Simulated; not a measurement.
**Charge transition levels of Li started on a Mg site in rocksalt MgO**

Supercell of 64 atoms (a = 8.429 Å, b = 8.429 Å, c = 8.429 Å, α = 90.00°, β = 90.00°, γ = 90.00°), the single k point (¼, ¼, ¼) without its symmetry partners, the program with PAW and plane waves, without spin–orbit coupling. Each charge state was relaxed with PBEsol; other functionals are single points on PBEsol atoms; where several starts ran, each row takes the lowest. The valence top and gap of the host come from its small cell on a dense mesh, with the band extrema sought between the mesh points, lined up by the mean potential. Energies hold the monopole and alignment terms (assumed dielectric constant 9.8) and put the Fermi level at the host's valence top.

Measured values that the calculation tries to reproduce:

- MgO: 0.7 eV; thermal ionisation energy of the [Li]0 acceptor (Li on Mg site, 0/-) above the valence band edge, from conductivity activation energy (p-Type semiconducting properties in lithium-doped MgO single crystals, 2002)

PBEsol (host gap 4.62 eV):

```
charge  energy less that of q = +1 (eV)  moment (μB)  nearest atoms to the placed atom or the middle of the vacant sites (Å)
   +1*                            0.000          2.0                          O 2.15, O 2.15, O 2.15, O 2.15, O 2.15, O 2.15
    0*                           -0.295          1.0                          O 2.15, O 2.15, O 2.15, O 2.16, O 2.16, O 2.16
    −1                           -0.184  0 (no spin)                          O 2.16, O 2.16, O 2.16, O 2.16, O 2.16, O 2.16
   −2*                            5.861          0.9                          O 2.15, O 2.15, O 2.16, O 2.16, O 2.16, O 2.17
```

Where do the PBEsol transition levels lie? A level (q/q′) is [E(q′) − E(q)]/(q − q′).

Among the charges computed, from the valence top: (+1/0) at -0.30 eV (with a starred state), below the gap; (0/−1) at 0.11 eV (with a starred state); (−1/−2) at 6.05 eV (with a starred state), above the gap.

r²SCAN (host gap 5.61 eV):

```tsv
charge	energy less that of q = +1 (eV)	moment (μB)	nearest atoms to the placed atom or the middle of the vacant sites (Å)
+1*	0.000	2.0	O 2.15, O 2.15, O 2.15, O 2.15, O 2.15, O 2.15
0*	-0.273	1.0	O 2.15, O 2.15, O 2.16, O 2.16, O 2.16, O 2.16
−1	-0.147	0 (no spin)	O 2.16, O 2.16, O 2.16, O 2.16, O 2.16, O 2.16
−2*	6.877	1.0	O 2.15, O 2.16, O 2.16, O 2.16, O 2.16, O 2.16
```

Where do the r²SCAN transition levels lie? A level (q/q′) is [E(q′) − E(q)]/(q − q′).

Among the charges computed, from the valence top: (+1/0) at -0.27 eV (with a starred state), below the gap; (0/−1) at 0.13 eV (with a starred state); (−1/−2) at 7.02 eV (with a starred state), above the gap.

* the charge sits partly or wholly in a band of the host, so this cell can't place a level with this state, and a match or miss with it says little.

A level within a few tenths of an eV of an edge may be shallow, or near the edge only because that functional's gap is too small. A cell of this size at one k point can't place a shallow carrier.

Semilocal functionals tend to spread a hole or an electron that a hybrid traps.

By PBEsol the host's top filled band at this k point lies 0.10 eV below the valence top and its lowest empty band 0.92 eV above the conduction edge. By r²SCAN the host's top filled band at this k point lies 0.11 eV below the valence top and its lowest empty band 0.90 eV above the conduction edge. A charge in those bands shifts the levels by as much, and the point-charge term doesn't apply to it.

A level outside the gap means that one of its two charge states isn't stable for a Fermi level in the gap, in this cell.

Against the measurements:

```
level of theory   level                counted             calculated (eV)  measured (eV)  miss (eV)  wall time of one state, shared host
         PBEsol  (0/−1)  above the valence top  0.11 (with a marked state)           0.70      -0.59   5.9 s on NVIDIA GB300 (relaxation)
         r²SCAN  (0/−1)  above the valence top  0.13 (with a marked state)           0.70      -0.57                  6 s on NVIDIA GB300
```

Temperature, zero-point motion and, unless named, spin–orbit coupling are missing from the calculation, and the cell is finite; a miss isn't the functional's alone. A depth counted from an edge carries the error of the functional's gap, so a match can rest on a cancellation.

Lithium brings one valence electron fewer than the magnesium it replaces, so it acts as an acceptor in MgO. In the −1 state, Li⁺ sits among filled O 2p shells. Removing electrons from there probably empties oxygen states rather than oxidising lithium, whose remaining 1s shell is far too deep. The extra electron of the −2 state likewise probably enters the host's conduction states, not a lithium level.

The neutral centre is well known to hold its hole on a single oxygen beside lithium, with the two ions moving apart. The relaxed neutral cell shows no such distortion: its six listed Li–O distances run only from 2.15 to 2.16 Å. The likely cause is self-interaction error, which favours a spread hole, though a too symmetric start could also contribute. Trapping would lower the neutral state's energy and push the acceptor level deeper, towards the measured side. The similar r²SCAN result is no independent test of this, because its atoms never relaxed under that functional.
